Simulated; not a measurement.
All numbers below come from DFT PBE, scalar-relativistic, plane waves, PAW. Cutoff 420 eV, Γ-centred meshes of about 0.25 Å⁻¹ or finer for metals and 0.3 Å⁻¹ for insulators (2π included), Gaussian smearing. No spin polarisation.

Temperature and zero-point effects are left out.

Compare these two cells of B2Ru3, each relaxed at this level.

1.

Space group P6_3/mmc (No. 194). a = 2.821 Å, b = 2.821 Å, c = 15.969 Å, α = 90.00°, β = 90.00°, γ = 120.00°
```
atom  site  symmetry       x       y       z
   B    4e       3m. 0.0000  0.0000  0.3419
  Ru    4f       3m. 0.3333  0.6667  0.4297
  Ru    2c      -6m2  0.3333  0.6667  0.2500
```

2.

Space group P6_3/mmc (No. 194). a = 2.845 Å, b = 2.845 Å, c = 15.623 Å, α = 90.00°, β = 90.00°, γ = 120.00°
```
atom  site  symmetry       x       y       z
   B    4f       3m. 0.3333  0.6667  0.1568
  Ru    4f       3m. 0.3333  0.6667  0.9314
  Ru    2d      -6m2  0.3333  0.6667  0.7500
```

**Question.** Which is lower in energy, and by how much?

**Answer.** Cell 2 is lower, by 82 meV/atom. Cell 1 has space group P6_3/mmc (No. 194), 11.0 Å³/atom and no gap on its mesh; cell 2 has space group P6_3/mmc (No. 194), 11.0 Å³/atom and no gap. In cell 1, around B lie 6 Ru at 2.15–2.19 Å; Ru on a site of symmetry 3m has 3 B at 2.15 Å; around Ru on a site of symmetry -6m2 lie 6 B at 2.19 Å. In cell 2, around B lie 6 Ru at 2.14–2.20 Å; Ru on a site of symmetry 3m has 3 B at 2.14 Å; Ru on a site of symmetry -6m2 has 6 B at 2.20 Å. Both come from trial cells of a structure search.

Trial moments fell under 0.15 μB along the way in P6_3/mmc; another start might hold them. With atoms moved at random, cell 2 came back. Cell 1 had no clear such test and can be a saddle point.

Wall-clock times, where recorded: PBE single point (2 runs, 10 atoms), 11 to 12 s each on one thread; PBE cell relaxation (2 runs, 10 atoms), 75 to 84 s each on one thread; PBE phonon run, 15 min on 3 threads. They ran on Intel Xeon Platinum 8259CL (Skylake/Cascade Lake). Launch command of the longest: `dft run input.yaml --threads 3 --pin off --max-ram 7680MiB --backend cpu --events-out ev --progress --plain --runs-dir out`. The times give a sense of scale, and aren't a controlled comparison. The hosts were shared, and the program was a development build.
